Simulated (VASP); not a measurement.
# Ba: relaxation of the cell

Ba, Im-3m (no. 229), 1 atom in the cell. LDA; PAW potentials Ba_sv (LDA set).

The cell is changed on purpose: volume scaled by 1.1.

What the run is for: cell; Relaxation passes: 3.

## Input

INCAR.step1:
```
SYSTEM = Ba
GGA = CA
ISMEAR = 0
SIGMA = 0.04
LWAVE = .False.
LCHARG = .False.
NSW = 80
PREC = Accurate
LASPH = .True.
LREAL = .False.
ALGO = Normal
EDIFF = 1E-7
NELM = 120
GGA_COMPAT = .False.
IBRION = 2
ISIF = 3
EDIFFG = -0.002
NELMIN = 4
ENCUT = 650
POTIM = 0.5
```

INCAR.step4, as INCAR.step1 but for:
```
- NSW = 80
- IBRION = 2
- ISIF = 3
- EDIFFG = -0.002
- NELMIN = 4
- POTIM = 0.5
+ ISIF = 2
```

KPOINTS:
```
Automatic mesh
0
Gamma
  10 10 10
  0 0 0
```

POSCAR.step1:
```
Ba
1.0
   -2.5874101094      2.5874101094      2.5874101094
    2.5874101094     -2.5874101094      2.5874101094
    2.5874101094      2.5874101094     -2.5874101094
Ba
1
Direct
    0.0000000000      0.0000000000      0.0000000000
```

Commands (each step's output is kept before the next begins):
```
cat potpaw_LDA.64/Ba_sv/POTCAR > POTCAR
cp INCAR.step1 INCAR
cp POSCAR.step1 POSCAR
mpirun -np 1 vasp_std > vasp.out
cp CONTCAR POSCAR
mpirun -np 1 vasp_std > vasp.out
cp CONTCAR POSCAR
mpirun -np 1 vasp_std > vasp.out
cp CONTCAR POSCAR
cp INCAR.step4 INCAR
mpirun -np 1 vasp_std > vasp.out
```

## Result

- Volume (A^3): 54.531
- Pressure left (GPa): 0.00
- Ionic steps: 20
- SCF steps in all: 127

Ionic steps (each pass sets up its plane waves anew for its first cell):

| Pass | Step | Energy (eV) | Volume (A^3/atom) | Pressure (GPa) | SCF steps |
|---|---|---|---|---|---|
| 1 | 1 | -2.15149 | 69.2876 | -1.78 | 11 |
| 1 | 2 | -2.21939 | 61.8705 | -1.12 | 9 |
| 1 | 3 | -2.24705 | 55.5218 | -0.21 | 8 |
| 1 | 4 | -2.24764 | 54.2726 | 0.05 | 8 |
| 1 | 5 | -2.24768 | 54.5493 | -0.01 | 6 |
| 1 | 6 | -2.24768 | 54.5491 | -0.01 | 4 |
| 1 | 7 | -2.24768 | 54.5485 | -0.01 | 4 |
| 1 | 8 | -2.24768 | 54.5485 | -0.01 | 4 |
| 1 | 9 | -2.24768 | 54.5485 | -0.01 | 4 |
| 1 | 10 | -2.24768 | 54.5485 | -0.01 | 4 |
| 1 | 11 | -2.24768 | 54.5484 | -0.01 | 4 |
| 1 | 12 | -2.24768 | 54.5483 | -0.01 | 4 |
| 1 | 13 | -2.24768 | 54.5480 | -0.01 | 4 |
| 1 | 14 | -2.24768 | 54.5474 | -0.01 | 4 |
| 1 | 15 | -2.24768 | 54.5463 | -0.01 | 4 |
| 1 | 16 | -2.24768 | 54.5441 | -0.01 | 4 |
| 1 | 17 | -2.24768 | 54.5396 | -0.01 | 4 |
| 1 | 18 | -2.24768 | 54.5307 | -0.00 | 4 |
| 2 | 19 | -2.24768 | 54.5307 | -0.00 | 11 |
| 3 | 20 | -2.24768 | 54.5307 | -0.00 | 11 |

The volume after each pass is 54.5307, 54.5307, 54.5307 A^3/atom.

VASP 6.6.1 took 272 s on 1 core (Intel Xeon Platinum 8259CL @ 2.50GHz (Skylake/Cascade Lake)), a shared host.
